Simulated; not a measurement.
# SmF₂ in the fluorite structure

The computed numbers are results of PBEsol, scalar-relativistic (collinear spin) in a plane-wave PAW code at 420 eV, 10×10×10 k-mesh, Gaussian smearing of 0.05 eV. The datasets are the program's generated set soft_2.

```
Sm F
1.0
     0.00000    2.87427    2.87427
     2.87427    0.00000    2.87427
     2.87427    2.87427    0.00000
Sm F
1 2
Direct
  0.00000 0.00000 0.00000
  0.25000 0.25000 0.25000
  0.75000 0.75000 0.75000
```

The cell came from substitution into a structure type; whether the compound takes it is for experiment to say.

Magnetic state: ferromagnetic, site spin moments Sm 5.65 μB.

Path: Γ–X–U | K–Γ–L–W–X, with Γ = (0.000, 0.000, 0.000), X = (0.500, 0.000, 0.500), U = (0.625, 0.250, 0.625), K = (0.375, 0.375, 0.750), L = (0.500, 0.500, 0.500), W = (0.500, 0.250, 0.750) in reciprocal vectors of the calculation's cell.

Problem. Is it a metal or an insulator, and if it has a gap, where are the band edges on this path?

Solution. A semimetal or zero-gap crystal: the filled and empty bands only touch or barely overlap.

Bands as a text map, energy in eV from the Fermi level (dashes), each leg drawn with the same width, + spin up, o spin down, # both:
```
  2.86 |  oo++          +++ o          +  ++ +++++      
  2.57 |   ++ +   ++++++ + +          o##++++     +++   
  2.29 | ++    +++        + ++    +++#+++#           +++
  2.00 |++++               +++++++  o+    o             
  1.71 |                  oo             + o            
  1.43 |   ooo          oo         o+     + o           
  1.14 |      o  ooooooo +++o              + ooooooooo  
  0.86 |    +  oo       +         o         ++++++    oo
  0.57 |  o+ +      ++++    +o     +              ++    
  0.29 | o    ++++++             o                  ++++
  0.00 |#+++++++++++++++++++++###+++++++++++++++++++++++
 -0.29 |++++++++++++++++++++++++++++++++++++++++++++++++
 -0.57 |++ +++++++++++++++++  +++        +++++++++++++++
 -0.86 |                                                
 -1.14 |                                                
 -1.43 |                                                
 -1.71 |                                                
 -2.00 |                                                
 -2.29 |                                                
 -2.57 |                                                
 -2.86 |                                                
 -3.14 |                                                
 -3.43 |                                                
 -3.71 |                                                
 -4.00 |                                                
 -4.29 |                                                
 -4.57 |                                                
 -4.86 |                                                
        Γ      X      UK       Γ       L       W       X
```

Formal charges Sm²⁺, F⁻ leave Sm²⁺ with an open 4f⁶ shell. The run still finds no gap: within 0.1 eV of the Fermi level the projected states are 98 % Sm 4f.

Semilocal functionals without a Hubbard U often give a metal, as here, for f-electron compounds that are insulators. No spin–orbit coupling, a notable omission for heavy elements. The run wasn't fully tested for a lower electronic state. Site moments are of spin, integrated over atomic spheres. For an f⁶ shell, the formal count of Sm here, Hund's rules give L = S = 3 and J = 0, a non-magnetic ion. Spin-polarised DFT, with or without U, favours a large spin moment instead, a known failure, so moments and magnetic energies here aren't predictions. No antiparallel order was tried.

The open shells may stand above their lowest state, and forces and pressures are less sure for it.

Cost: the run behind this (3 atoms in its input, 2 SCF iterations) took 9.4 s (wall time) on 4 threads (processor not recorded). The program was a development build.
